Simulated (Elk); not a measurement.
Band table of K (fcc type), speed of light × 5

```xyz
1
Lattice="0.0000 3.1802 3.1802 3.1802 0.0000 3.1802 3.1802 3.1802 0.0000" Properties=species:S:1:pos:R:3 pbc="T T T"
K     0.0000    0.0000    0.0000
```

The cell is a prototype at a set volume, not relaxed; it needn't be the stable phase.

Computed with Elk 11.2.3 (with local patches); functional LDA, scalar-relativistic. Settings: a Γ-centred 12×12×12 k mesh, Fermi–Dirac smearing of 0.082 eV, R·Kmax = 7.5, lmax = 8, sphere radii K 2.60 bohr, no spin polarisation. Methods: all-electron APW+lo with Dirac cores.

This run: fcc, speed of light scaled by 5.

The speed of light is scaled for the sake of the experiment; factors under 1 make relativity stronger than in nature.

Elk's basis wasn't converged run by run.

Path points, in fractions of the reciprocal vectors: Γ (0.000, 0.000, 0.000), X (0.500, 0.000, 0.500), U (0.625, 0.250, 0.625), K (0.375, 0.375, 0.750), L (0.500, 0.500, 0.500), W (0.500, 0.250, 0.750). The distance column jumps between branches of the path. Levels in eV from the Fermi level; bands 2 to 10, counted from the lowest band of the run. The gap is zero.

```
# k(1/Å) point b2 b3 b4 b5 b6 b7 b8 b9 b10
0.000 Γ -15.44 -15.44 -15.44 -2.34 4.17 4.17 4.17 5.46 5.46
0.141 - -15.44 -15.44 -15.44 -2.26 4.00 4.19 4.19 5.27 5.49
0.282 - -15.46 -15.44 -15.44 -1.99 3.60 4.26 4.26 4.74 5.59
0.423 - -15.48 -15.45 -15.45 -1.56 3.16 4.05 4.39 4.39 5.75
0.564 - -15.50 -15.46 -15.46 -1.00 2.77 3.33 4.59 4.59 5.93
0.706 - -15.52 -15.47 -15.47 -0.34 2.47 2.65 4.87 4.87 6.11
0.847 - -15.53 -15.47 -15.47 0.37 2.00 2.29 5.19 5.19 6.25
0.988 X -15.54 -15.48 -15.48 0.85 1.56 2.23 5.38 5.38 6.11
1.104 - -15.54 -15.48 -15.47 0.90 1.57 2.18 5.02 5.21 6.48
1.221 - -15.53 -15.49 -15.47 1.05 1.61 2.00 4.65 4.93 6.35
1.337 U -15.52 -15.50 -15.47 1.21 1.69 1.69 4.63 4.68 6.14
1.942 K -15.52 -15.50 -15.47 1.21 1.69 1.69 4.63 4.68 6.14
2.073 - -15.51 -15.51 -15.46 0.79 1.83 1.85 4.49 4.99 5.84
2.204 - -15.52 -15.49 -15.45 0.10 2.04 2.33 4.40 5.50 5.64
2.335 - -15.51 -15.48 -15.45 -0.57 2.32 2.88 4.43 5.15 6.36
2.466 - -15.50 -15.46 -15.44 -1.17 2.69 3.43 4.57 4.82 5.94
2.597 - -15.48 -15.45 -15.44 -1.67 3.12 3.90 4.55 4.80 5.60
2.728 - -15.46 -15.44 -15.44 -2.04 3.59 4.14 4.34 5.09 5.44
2.859 - -15.44 -15.44 -15.44 -2.27 3.99 4.18 4.21 5.35 5.44
2.990 Γ -15.44 -15.44 -15.44 -2.34 4.17 4.17 4.17 5.46 5.46
3.132 - -15.44 -15.44 -15.44 -2.25 3.95 4.21 4.21 5.39 5.39
3.275 - -15.46 -15.44 -15.44 -1.98 3.43 4.27 4.27 5.28 5.28
3.418 - -15.49 -15.44 -15.44 -1.55 2.77 4.25 4.25 5.36 5.36
3.560 - -15.52 -15.45 -15.45 -0.98 2.04 4.12 4.12 5.68 5.68
3.703 - -15.54 -15.45 -15.45 -0.31 1.27 4.01 4.01 6.08 6.08
3.845 L -15.55 -15.45 -15.45 0.28 0.66 3.96 3.96 6.29 6.29
3.962 - -15.54 -15.45 -15.45 0.34 0.68 3.79 4.00 6.20 6.28
4.078 - -15.54 -15.46 -15.45 0.53 0.75 3.38 4.09 5.83 6.25
4.195 - -15.53 -15.48 -15.46 0.83 0.87 2.90 4.13 5.47 6.23
4.311 - -15.52 -15.49 -15.46 1.04 1.21 2.43 3.88 5.46 6.23
4.427 - -15.51 -15.50 -15.47 1.25 1.60 2.03 3.46 5.79 6.23
4.544 W -15.51 -15.51 -15.48 1.41 1.80 1.80 3.23 6.23 6.23
4.667 - -15.52 -15.49 -15.48 1.29 1.70 1.94 3.47 5.97 6.26
4.791 - -15.53 -15.48 -15.47 1.08 1.62 2.07 4.06 5.69 6.25
4.914 - -15.54 -15.48 -15.47 0.91 1.57 2.19 4.81 5.46 6.23
5.038 X -15.54 -15.48 -15.48 0.85 1.56 2.23 5.38 5.38 6.11
```

The Elk run behind this took 15 s (wall time) on one thread of Arm Neoverse V1. The command was `OMP_NUM_THREADS=1 elk`. The host was shared with other jobs.
